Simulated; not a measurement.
Input

```yaml
crystal:
  lattice:
    - [4.9089897207, 0.0, 0.0]
    - [-2.4544948604, 4.2513098051, 0.0]
    - [0.0, 0.0, 3.0651466011]
  atoms:
    - { symbol: Zr, position: [1.0, 0.0, 1.0] }
    - { symbol: Zr, position: [0.3333333333, 0.6666666667, 0.5] }
    - { symbol: Zr, position: [0.6666666667, 0.3333333333, 0.5] }
hamiltonian:
  xc: pbesol
  pseudopotentials:
    kind: paw
    paw:
      Zr: "pseudopotentials/Zr.paw"
basis:
  ecutwfc: 420
  fft_grid_basis: typed
kpoints:
  mp_grid: { grid: [8, 8, 11], shift: [0, 0, 0] }
magnetization:
  spin_polarized: false
scf:
  occupations: { method: fermi_dirac, width: 0.1 }
  lower_state_search: "off"
output:
  stress: true
```

Terminal output

```
Warning: the record states the generating functional pbe (its physics header spells it `PBE`), which answers neither for hamiltonian.xc's functional nor for the pbesol family's — results may be inconsistent (PPs are generated against a specific XC)
Engine: dft, aarch64-unknown-linux-gnu
Pseudopotentials: kind: paw
Pseudopotential: Zr, paw, valence charge 12, recommended cutoff 420 eV (normal) 
Functional definition: PBEsol
  exchange = pbesol_x
  correlation = pbesol_c
Crystal: 3 atoms, lattice volume = 63.968 Å³
Basis set: ecut = 420 eV, 1229 PW (Γ)
Bands: 22, of which v1, the nominal top of the filled ones, is band 18 counted from 1 (17 counted from 0)
Symmetry: 24 space group operations
Space group: P6/mmm (ITA 191), of the structure as read, at distance tolerance 4.0e-5 Å
k-points: 60 of 704
Non-local potential: Zr, projectors of the file, l = 0: 3, l = 1: 2, l = 2: 2, l = 3: 2
PAW form: soft (Blöchl's): semilocal exchange-correlation on the pseudo side does not see the compensation charge
PAW frozen core: Zr, regenerated for the run's functional, and the local potential with it (the file was generated under x = pbe(κ = 0.804, μ = 0.2195149727645171), c = pbe(β = 0.06672455060314922))
PAW one-centre angular grid: Zr, 590 points (default); XC on 64 Gauss nodes
Initial density: superposition of atomic densities (neutral atoms: chi_scale 0, normalization atom), corrected by the library's trained network
Initial wavefunctions: pseudopotential atomic-orbital guess
Functional: x = pbesol(κ = 0.804, μ = 0.12345679012345678), c = pbesol(β = 0.046)
SCF iter   1: F=—  HF=-12385.968573 eV  |F-HF|=—  |Δ(HF+E_count)|=         —  Δρ=9.40e-3  dr2=1.48e-1  ethr=1.77e-3  ⟨swp⟩=4.0  Hψ=4736  notcnv=0
SCF iter   2: F=—  HF=-12385.957105 eV  |F-HF|=—  |Δ(HF+E_count)|=   1.15e-2  Δρ=6.64e-3  dr2=7.91e-2  ethr=4.10e-4  ⟨swp⟩=1.0  Hψ=1800  notcnv=0
SCF iter   3: F=—  HF=-12385.945251 eV  |F-HF|=—  |Δ(HF+E_count)|=   1.19e-2  Δρ=1.13e-3  dr2=8.04e-4  ethr=2.20e-4  ⟨swp⟩=2.0  Hψ=1760  notcnv=0
SCF iter   4: F=—  HF=-12385.945223 eV  |F-HF|=—  |Δ(HF+E_count)|=   2.80e-5  Δρ=3.21e-4  dr2=1.59e-4  ethr=2.23e-6  ⟨swp⟩=2.0  Hψ=1718  notcnv=0
SCF iter   5: F=—  HF=-12385.945199 eV  |F-HF|=—  |Δ(HF+E_count)|=   2.39e-5  Δρ=9.19e-5  dr2=5.53e-6  ethr=4.42e-7  ⟨swp⟩=1.9  Hψ=1513  notcnv=0
SCF iter   6: F=—  HF=-12385.945197 eV  |F-HF|=—  |Δ(HF+E_count)|=   1.12e-6  Δρ=2.28e-5  dr2=5.21e-7  ethr=1.54e-8  ⟨swp⟩=2.5  Hψ=2280  notcnv=0
SCF iter   7: F=-12385.945197 eV  HF=-12385.945197 eV  |F-HF|=5.34e-9  |Δ(HF+E_count)|=   4.84e-8  Δρ=5.28e-6  dr2=1.08e-8  ethr=2.78e-10  ⟨swp⟩=4.0  Hψ=4261  notcnv=0
SCF 1 converged in 7 iterations: F = -12385.945197 eV  dr2 = 1.08e-8
SCF converged after 7 iterations
Free energy (F): -12385.945197 eV
Harris-Foulkes:  -12385.945197 eV  (|F-HF|=5.34e-9)
Internal energy: -12385.851605 eV  (E = F + TS)
E sigma→0 (E₀):  -12385.898401 eV
Entropy (-TS):   -0.093593 eV (-31.198 meV/atom)
Fermi energy:    15.174320 eV
--- Per-component energies (eV) ---
  E_band       = -239.217229
  E_kinetic    = 1005.109389
  E_local      = -1770.367934  (includes V_loc(G=0)·N_el)
  E_nonlocal   = 247.882318
  E_hartree    = 548.977281
  E_xc         = -483.228641
  E_vxc        = -573.537197  (∫ρ·V_xc dr)
  E_paw        = -8701.377586  (= ΣΔE_a)
  E_vpaw       = -246.257858  (= ΣTr[D̂ρ^β])
  E_aug_tail   = 0.000071  (compensation charges beyond the density's cutoff)
  E_ewald      = -3233.343665
  E_core_change = 0.497161  (= ΣΔE_core)
  E_smearing   = -0.093593  (= −TS)
  E_closure    = -0.000000  (closes the sum)
  Σ components = -12385.945197   (vs F -12385.945197, Δ=0.00e0)
--- Stress (GPa, compression-positive) ---
        4.488287       0.000000       0.000000
        0.000000       4.488287       0.000000
        0.000000       0.000000       4.465672
  P = ⅓ Tr σ = 4.4807 GPa (44.807 kbar)
```

Cost: the PBEsol equation of state behind this (3 atoms in its input) took 2.6 s (wall time) on 2 threads of Arm Neoverse V1. The host was shared with other jobs. The program was a development build.
